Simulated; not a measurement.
Space group Cmmm (No. 65). a = 4.325 Å, b = 13.145 Å, c = 3.976 Å, α = 90.00°, β = 90.00°, γ = 90.00°
| atom | site | symmetry | x | y | z |
| --- | --- | --- | --- | --- | --- |
| Ba | 2a | mmm | 0.0000 | 0.0000 | 0.0000 |
| Hf | 4j | m2m | 0.5000 | 0.1678 | 0.5000 |
| O | 4j | m2m | 0.5000 | 0.3306 | 0.5000 |
| O | 4i | m2m | 0.5000 | 0.1327 | 0.0000 |

Equation of state of this BaHf$_{2}$O$_{4}$ structure (not necessarily the ground state), with shape and atoms relaxed at each volume where symmetry leaves them free. It has no gap at any of these volumes. These are results of an electronic-structure code, DFT PBE, scalar-relativistic, plane waves, PAW, not measurements.

Cutoff 420 eV; k points 8×8×8 on the computed 7-atom cell (Γ-centred); Gaussian smearing, width 0.10 eV; no spin polarisation.

```csv
V (Å³/atom),E − E(largest V) (meV/atom),P (GPa)
15.175,5.03,6.55
15.659,-9.25,2.99
16.143,-13.65,0.01
16.628,-9.93,-2.40
17.112,0.00,-4.11
```

Q: Fit a third-order Birch–Murnaghan equation, E = E0 + (9V0B0/16)·[(x − 1)³B0' + (x − 1)²(6 − 4x)] with x = (V0/V)^(2/3), to E(V).

A: V0 = 16.15 Å³/atom, B0 = 87 GPa, B0' = 6.6.

Spin-orbit coupling is left out, which matters for the bands of heavy elements.

The cell was found from a structure generator's guess, not taken from experiment.

Run times: of two of the runs behind this (PBE cell relaxation; inputs of 7 atoms), the shorter took 3.1 min of wall time and the longer 4.9 min, on one thread of Intel Xeon Platinum 8259CL (Skylake/Cascade Lake). The hosts were shared, so the times are rough. The program was a development build.
